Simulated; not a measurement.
RuSe2, a known structure type with other elements, at an estimated volume

```yaml
crystal:
  lattice:
    - [5.87734, 0.00000, 0.00000]
    - [0.00000, 5.87734, 0.00000]
    - [0.00000, 0.00000, 4.04566]
  atoms:
    - { symbol: Se, position: [0.30700, 0.30700, 0.00000] }
    - { symbol: Se, position: [0.19300, 0.80700, 0.50000] }
    - { symbol: Se, position: [0.69300, 0.69300, 0.00000] }
    - { symbol: Se, position: [0.80700, 0.19300, 0.50000] }
    - { symbol: Ru, position: [0.00000, 0.00000, 0.00000] }
    - { symbol: Ru, position: [0.50000, 0.50000, 0.50000] }
```

Method: PBEsol, spin-orbit coupling; PAW, plane waves to 420 eV, 5×5×8 Γ-centred mesh, methfessel-paxton occupations (width 0.1626 eV), atoms fixed.

The state carries no moments; the state need not be the lowest.

**Question.** Is it stable against the elements?

**Answer.** 0.02 eV an atom against the elements' usual phases (free molecules for gases, crystals otherwise, with no correction for O₂ or N₂), too near zero to call. Relaxing would lower it.

**Question.** Is there a gap?

**Answer.** It is a metal, with about 4.1 states/eV a cell as the mean within 0.25 eV of the Fermi level, mostly Se p (52 %) and Ru d (44 %).

**Question.** Where is the largest force?

**Answer.** The largest is on Se2 (and as large on other atoms): 0.31 eV/Å, components (-0.22, 0.22, 0.00). It makes 180° with the line to a nearest neighbour, Ru6 at 2.55 Å, pointing away from it.

**Question.** Which element gives electrons and which takes them?

**Answer.** Bader charges in e: Ru +0.46, Se -0.23. In the mean Ru gives up most and Se takes most.

Origin: a known structure type with other elements, at an estimated volume, so it need not be a known compound. Caveats: wide smearing; the SCF threshold is loose for a stress.

Timing: the run behind this (6 atoms in its input) took 5.4 min on 2 threads (processor not recorded). The program was a development build.
